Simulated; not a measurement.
Computed with an electronic-structure code, DFT PBE, scalar-relativistic, plane waves, PAW. All cells share a 420 eV cutoff and Γ-centred k meshes spaced at most about 0.3 Å⁻¹ (about 0.25 or finer for metals, 2π included). No spin polarisation.

All energies are static (0 K, no zero-point motion).

Two forms of W₆Cl were relaxed alike.

A. Space group R-3 (No. 148), trigonal, a = 5.378 Å, c = 13.712 Å. W is surrounded by 1 Cl at 2.42 Å, 7 W at 2.65–2.90 Å and 3 W at 3.11–3.18 Å; Cl is surrounded by 6 W at 2.42 Å.

B. Space group Pmmm (No. 47), orthorhombic, a = 3.118 Å, b = 4.466 Å, c = 9.143 Å. Around W on a site of symmetry mmm lie 8 W at 2.72 Å and 6 W at 3.12–3.14 Å; W on a site of symmetry mm2 is surrounded by 6 W at 2.72 Å, 2 Cl at 2.82 Å and 4 W at 3.12–3.15 Å; W on a second site of symmetry mmm is surrounded by 8 W at 2.70–2.72 Å and 6 W at 3.12–3.15 Å; W on a second site of symmetry mm2 has 6 W at 2.70–2.72 Å, 4 W at 3.12–3.14 Å and 2 Cl at 3.25 Å; Cl is surrounded by 4 W at 2.82 Å, 2 Cl at 3.12 Å and 4 W at 3.25 Å.

Task: Which form is favoured at zero pressure, and by what margin per atom?

Result: B is lower, by 249 meV/atom. A has space group R-3 (No. 148), 16.4 Å³/atom and no gap on its mesh; B has space group Pmmm (No. 47), 18.2 Å³/atom and no gap. Counting W atoms around Cl (those within 1.25 times the shortest such distance or 1.15 times the sum of covalent radii; a plus sign parts nearer from farther groups), A has Cl 6 and B has Cl 4+4. The lower one is the more open, so pressure narrows the difference. Even the lower one lies +0.56 eV/atom against the reference forms of the elements (uncorrected), so neither is stable at this level. Both come from invented guesses. The lowest form computed isn't among them: it has space group P4/nmm (No. 129), 17.8 Å³/atom and lies 0.47 eV/atom below the best shown.

These runs have no spin–orbit coupling, which can matter for W. A magnetic state wasn't ruled out in cells without spin, among them R-3, Pmmm. Cells relaxed within their symmetry can be saddle points. Some types were kept out of the candidates beforehand, so the set may lack a known form.
